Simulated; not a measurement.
Start of a relaxation of BaGe:

```cif
data_structure
_symmetry_space_group_name_H-M 'Cmcm'
_symmetry_Int_Tables_number 63
_cell_length_a 5.0142
_cell_length_b 11.8473
_cell_length_c 4.3478
_cell_angle_alpha 90.000
_cell_angle_beta 90.000
_cell_angle_gamma 90.000
_cell_volume 258.28
loop_
_atom_site_label
_atom_site_type_symbol
_atom_site_symmetry_multiplicity
_atom_site_Wyckoff_symbol
_atom_site_fract_x
_atom_site_fract_y
_atom_site_fract_z
_atom_site_occupancy
Ba1 Ba 4 c 0.00000 0.13800 0.25000 1
Ge1 Ge 4 c 0.00000 0.43000 0.25000 1
```

Method: DFT PBE, scalar-relativistic, plane waves, PAW. Cutoff 420 eV, Gaussian smearing, Γ-centred meshes. Cell and atoms relax first on a coarse mesh, the cell is then made exact in the group found at 0.06 to 0.08 Å, and last on a converged mesh; the steps can't lower the symmetry of their start. No spin polarisation.

A guess keeps its type if space group and coordination stay and the shape of the cell changes little (axis ratios within about 15 %, angles within 6°); the volume may change.

Question: Does this structure survive the relaxation?

Answer: It keeps its type. The symmetry stays Cmcm (No. 63). The end has the CrB type. The volume per atom grows by 3.9 %, from 32.3 to 33.6 Å³. The shortest distance goes from 2.73 Å (Ge–Ge) to 2.68 Å (Ge–Ge). Counting neighbours within 15 % of an atom's shortest distance, the start has Ba 9, Ge 2 and the end Ba 9, Ge 2.

The zero of energy is the elements' standard structures at the same level; no fitted shifts are applied.

Question: At what energy does it end?

Answer: −0.62 eV/atom. It lies below the elements, which doesn't yet make it stable against other compounds or structures.

The last run used an 8×8×8 mesh for its 4-atom cell and Gaussian smearing of 0.10 eV. A later test with randomly moved atoms came back to the same energy, though modes that don't fit the test's cell weren't probed.

Run times: of two of the runs behind this (PBE cell relaxation; inputs of 4 atoms), the shorter needed 6.4 s of wall time and the longer 36 s, on one thread of AMD EPYC 9R45 (Zen 5). Launch command: `dft run input.yaml --threads 1 --pin off --max-ram 2560MiB --backend cpu --events-out ev --progress --plain --runs-dir out`. The hosts were shared, so the times are rough. The program was a development build.
